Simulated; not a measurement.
Level of theory: DFT PBE, scalar-relativistic, plane waves, PAW. All cells share a 420 eV cutoff and Γ-centred k meshes spaced about 0.3 Å⁻¹ or finer (0.25 for metals, 2π included). No spin polarisation.

These are static total energies at zero pressure.

Compare these two cells of TiH5, each relaxed at this level.

1. Space group P-3m1 (No. 164), trigonal, a = 2.955 Å, c = 17.238 Å. Ti has 7 H at 1.87–1.95 Å; H on its first site has 4 Ti at 1.87–1.94 Å, 3 H at 2.07 Å and 3 H at 2.42 Å; around H on its second site lie 3 Ti at 1.95 Å and 3 H at 2.42 Å; H on its third site has 1 H at 0.75 Å; H on its fourth site is surrounded by 1 H at 0.75 Å; 1 more site not described.

2. Space group P4/nmm (No. 129), tetragonal, a = 3.075 Å, c = 13.581 Å. Around Ti lie 8 H at 1.83–1.93 Å; around H on a site of symmetry 2mm lie 2 Ti at 1.83 Å and 5 H at 2.16–2.17 Å; H on a site of symmetry -4m2 is surrounded by 4 Ti at 1.93 Å and 6 H at 2.16–2.17 Å; H on a site of symmetry 4mm is surrounded by 1 H at 0.75 Å; H on a second site of symmetry 4mm has 1 H at 0.75 Å.

**Question.** Which form is favoured at zero pressure, and by what margin per atom?

**Answer.** Cell 1 is lower, by 42 meV/atom. Cell 1 has space group P-3m1 (No. 164), 10.9 Å³/atom and no gap on its mesh; cell 2 has space group P4/nmm (No. 129), 10.7 Å³/atom and no gap. Counting H atoms around Ti (those within 1.25 times the shortest such distance or 1.15 times the sum of covalent radii), cell 1 has Ti 7 and cell 2 has Ti 8. Cell 1 and cell 2 both hold H–H pairs as short as in free H₂ molecules. Both come from trial cells of a structure search.

Weakly bound directions are ill-defined at this level, which has no dispersion term (P-3m1, P4/nmm), and this can change margins and order among such cells. With hydrogen, zero-point motion can shift such differences by 10 meV/atom or more. Trial moments fell under 0.15 μB along the way in P-3m1 and P4/nmm; another start might hold them. Cell 1 has imaginary phonons (to 232i cm⁻¹), so it is a saddle point at this level. Other cells relaxed within their symmetry can be saddle points.

Wall times, where recorded: PBE single point (2 runs, 12 atoms), 7 to 15 s each on one thread; PBE cell relaxation (2 runs, 12 atoms), 16 to 26 s each on one thread; PBE phonon run, 7.8 min on 3 threads. They ran on Intel Xeon Platinum 8259CL (Skylake/Cascade Lake). Launch command of the longest: `dft run input.yaml --threads 3 --pin off --max-ram 7680MiB --backend cpu --events-out ev --progress --plain --runs-dir out`. Each time covers all that its run computed. The hosts were shared with other jobs. The program was a development build.
